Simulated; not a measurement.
# TiO2: the cost of one run

Method: DFT r2SCAN, scalar-relativistic, plane waves, PAW.

**1. Starting point**

The structure is orthorhombic, space group Pmma (No. 51). Conventional cell: a = 6.497 Å, b = 2.959 Å, c = 28.279 Å, α = 90.00°, β = 90.00°, γ = 90.00°. Around O (site symmetry mm2) lie 2 Ti at 1.95 Å. Around Ti (site symmetry mm2) lie 5 O at 1.95 to 1.98 Å. Ti (site symmetry mm2) is surrounded by 6 O at 1.95 to 1.98 Å. O (site symmetry m) has 3 Ti at 1.95 to 1.98 Å as nearest neighbours. O (site symmetry mm2) is surrounded by 3 Ti at 1.95 to 1.98 Å. Only part of the 10 independent sites is listed.

Coordinates:

```
CELL_PARAMETERS angstrom
2.95900 0.00000 0.00000
0.00000 6.49690 0.00000
0.00000 0.00000 28.27914
ATOMIC_POSITIONS crystal
O 0.00000 0.50000 0.28289
Ti 0.00000 0.00000 0.32769
Ti 0.50000 0.50000 0.32769
O 0.50000 0.19500 0.32769
O 0.50000 0.80500 0.32769
O 0.00000 0.50000 0.37249
O 0.00000 0.00000 0.39776
Ti 0.50000 0.00000 0.44256
O 0.50000 0.69500 0.44256
O 0.50000 0.30500 0.44256
Ti 0.00000 0.50000 0.44256
O 0.00000 0.00000 0.48736
O 0.00000 0.50000 0.51264
Ti 0.00000 0.00000 0.55744
Ti 0.50000 0.50000 0.55744
O 0.50000 0.19500 0.55744
O 0.50000 0.80500 0.55744
O 0.00000 0.50000 0.60224
O 0.00000 0.00000 0.62751
Ti 0.50000 0.00000 0.67231
O 0.50000 0.69500 0.67231
O 0.50000 0.30500 0.67231
Ti 0.00000 0.50000 0.67231
O 0.00000 0.00000 0.71711
```

**2. Relaxing the atoms: Ti8O16 slab, no spin**

Contents of input.yaml:

```yaml
crystal:
  lattice:
    - [2.959, 0.0, 0.0]
    - [0.0, 6.4968971055, 0.0]
    - [0.0, 0.0, 28.2791355295]
  atoms:
    - { symbol: O, position: [0.0, 0.5, 0.282894079] }
    - { symbol: Ti, position: [0.0, 0.0, 0.3276937135] }
    - { symbol: Ti, position: [0.5, 0.5, 0.3276937135] }
    - { symbol: O, position: [0.5, 0.195, 0.3276937135] }
    - { symbol: O, position: [0.5, 0.805, 0.3276937135] }
    - { symbol: O, position: [0.0, 0.5, 0.372493348] }
    - { symbol: O, position: [0.0, 1.0, 0.3977649367] }
    - { symbol: Ti, position: [0.5, 1.0, 0.4425645712] }
    - { symbol: O, position: [0.5, 0.695, 0.4425645712] }
    - { symbol: O, position: [0.5, 0.305, 0.4425645712] }
    - { symbol: Ti, position: [0.0, 0.5, 0.4425645712] }
    - { symbol: O, position: [0.0, 1.0, 0.4873642057] }
    - { symbol: O, position: [0.0, 0.5, 0.5126357943] }
    - { symbol: Ti, position: [0.0, 0.0, 0.5574354288] }
    - { symbol: Ti, position: [0.5, 0.5, 0.5574354288] }
    - { symbol: O, position: [0.5, 0.195, 0.5574354288] }
    - { symbol: O, position: [0.5, 0.805, 0.5574354288] }
    - { symbol: O, position: [0.0, 0.5, 0.6022350633] }
    - { symbol: O, position: [0.0, 1.0, 0.627506652] }
    - { symbol: Ti, position: [0.5, 1.0, 0.6723062865] }
    - { symbol: O, position: [0.5, 0.695, 0.6723062865] }
    - { symbol: O, position: [0.5, 0.305, 0.6723062865] }
    - { symbol: Ti, position: [0.0, 0.5, 0.6723062865] }
    - { symbol: O, position: [0.0, 1.0, 0.717105921] }
scf:
  occupations: { method: gaussian, width: 0.02 }
output:
  forces: true
hamiltonian:
  xc: r2scan
kpoints:
  mp_grid: { grid: [6, 3, 1] }
efield:
  axis: 3
  dipole_correction: true
relax:
  f_tol: 0.01
  max_steps: 80
  constraints: [{ sites: [0, 1, 2, 3, 4, 5, 6, 7, 8, 9, 10] }]
```

Launch:

```bash
$ dft run input.yaml --threads 8 --pin off --max-ram 15360MiB --backend cpu --events-out ev --progress --plain --runs-dir out
```

**Question.** How long does this run take on 8 threads of Intel Xeon at 2.50GHz (Skylake/Cascade Lake), shared host, and how much memory does it need?

About 3.6 min, with a peak of 3.8 GiB.
